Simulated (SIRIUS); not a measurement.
Input of a SIRIUS 7.10.0 run:

sirius.json

```json
{
  "control": {
    "processing_unit": "cpu",
    "verbosity": 2,
    "num_bands_to_print": 26,
    "print_forces": true,
    "print_stress": true
  },
  "parameters": {
    "electronic_structure_method": "pseudopotential",
    "xc_functionals": ["XC_GGA_X_WC", "XC_GGA_C_PBE"],
    "gk_cutoff": 9.2,
    "pw_cutoff": 18.4,
    "ngridk": [7, 7, 7],
    "shiftk": [0, 0, 0],
    "smearing": "fermi_dirac",
    "smearing_width": 0.0018374661,
    "num_bands": 26,
    "num_mag_dims": 0,
    "num_dft_iter": 100,
    "energy_tol": 1e-08,
    "density_tol": 1e-06
  },
  "iterative_solver": {
    "type": "davidson",
    "min_tolerance": 1e-09,
    "tolerance_scale": [0.1, 0.25]
  },
  "mixer": {
    "type": "anderson",
    "beta": 0.7,
    "max_history": 8
  },
  "settings": {
    "tol_ne": 1e-10,
    "pseudo_grid_cutoff": 6.5
  },
  "unit_cell": {
    "lattice_vectors": [
      [0.0, 5.429236370738, 5.429236370738],
      [5.429236370738, 0.0, 5.429236370738],
      [5.429236370738, 5.429236370738, 0.0]
    ],
    "atom_coordinate_units": "lattice",
    "atom_types": ["Te", "Pt"],
    "atom_files": {
      "Te": "Te.json",
      "Pt": "Pt.json"
    },
    "atoms": {
      "Te": [
        [0.75, 0.75, 0.75]
      ],
      "Pt": [
        [0.0, 0.0, 0.0]
      ]
    }
  }
}
```

Potentials or basis: PseudoDojo 0.4.1 PBE standard (scalar relativistic).

Run with:

```console
$ upf_to_json Te.upf
$ upf_to_json Pt.upf
$ OMP_NUM_THREADS=1 sirius.scf --input=sirius.json --output=out.json --task=0
```

**Question.** Predict the pressure.

**Answer.** 15.1 GPa.

**Question.** Predict the band gap on the k mesh.

**Answer.** None (metal or under the smearing width).

Caveat: the potentials were made for another functional, which shifts forces and pressure. The run has no spin-orbit coupling, so splittings on Pt, Te are missing.

Cost: the WC single point behind this (2 atoms in its input) took 43 s (wall time) on one thread of Arm Neoverse V2. The host was shared with other jobs.
